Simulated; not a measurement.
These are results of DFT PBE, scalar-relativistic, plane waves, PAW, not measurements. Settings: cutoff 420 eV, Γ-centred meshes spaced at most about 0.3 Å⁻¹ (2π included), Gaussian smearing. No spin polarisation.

Temperature and zero-point effects are left out.

Two forms of Mg3CdSe4 were relaxed alike.

A.

```yaml
crystal:
  lattice:
    - [-2.78658, 2.78658, 5.58445]
    - [2.78658, -2.78658, 5.58445]
    - [2.78658, 2.78658, -5.58445]
  atoms:
    - { symbol: Mg, position: [0.25000, 0.75000, 0.50000] }
    - { symbol: Mg, position: [0.50000, 0.50000, 0.00000] }
    - { symbol: Mg, position: [0.75000, 0.25000, 0.50000] }
    - { symbol: Cd, position: [0.00000, 0.00000, 0.00000] }
    - { symbol: Se, position: [0.00000, 0.50000, 0.50000] }
    - { symbol: Se, position: [0.74358, 0.74358, 0.00000] }
    - { symbol: Se, position: [0.25642, 0.25642, 0.00000] }
    - { symbol: Se, position: [0.50000, 0.00000, 0.50000] }
```

B.

```yaml
crystal:
  lattice:
    - [-3.02194, 3.02194, 6.04175]
    - [3.02194, -3.02194, 6.04175]
    - [3.02194, 3.02194, -6.04175]
  atoms:
    - { symbol: Mg, position: [0.75000, 0.25000, 0.50000] }
    - { symbol: Mg, position: [0.25000, 0.75000, 0.50000] }
    - { symbol: Mg, position: [0.50000, 0.50000, 0.00000] }
    - { symbol: Cd, position: [0.00000, 0.00000, 0.00000] }
    - { symbol: Se, position: [0.12846, 0.12846, 0.51271] }
    - { symbol: Se, position: [0.61575, 0.61575, 0.48729] }
    - { symbol: Se, position: [0.87154, 0.38425, 0.00000] }
    - { symbol: Se, position: [0.38425, 0.87154, 0.00000] }
```

Task: Which form is favoured at zero pressure, and by what margin per atom?

Result: B is lower, by 60 meV/atom. A has Mg and Cd ordered on rock salt sites, space group I4/mmm (No. 139), 21.7 Å³/atom and a gap of 0.28 eV on its mesh; B has Mg and Cd ordered on zinc blende sites, space group I-42m (No. 121), 27.6 Å³/atom and a gap of 1.97 eV. Counting Se atoms around Cd and Mg (those within 1.25 times the shortest such distance or 1.15 times the sum of covalent radii, 1.27 where that leaves under three), A has Mg 6, Cd 6 and B has Mg 4, Cd 4. The lower one is the more open, so pressure narrows the difference. In A, Mg on a site of symmetry -4m2 is surrounded by 6 Se at 2.79 Å; around Cd lie 6 Se at 2.79–2.86 Å; Se on a site of symmetry mmm has 2 Cd at 2.79 Å and 4 Mg at 2.79 Å; 2 more sites not described. In B, Mg on a site of symmetry -4 is surrounded by 4 Se at 2.60 Å; around Cd lie 4 Se at 2.68 Å; around Se lie 3 Mg at 2.59–2.60 Å and 1 Cd at 2.68 Å; 1 more site not described. Both come from invented guesses. Shaken at random and relaxed again, A came back.

Kohn–Sham gaps at this level usually fall short of measured ones. Cells without such a test can be saddle points.
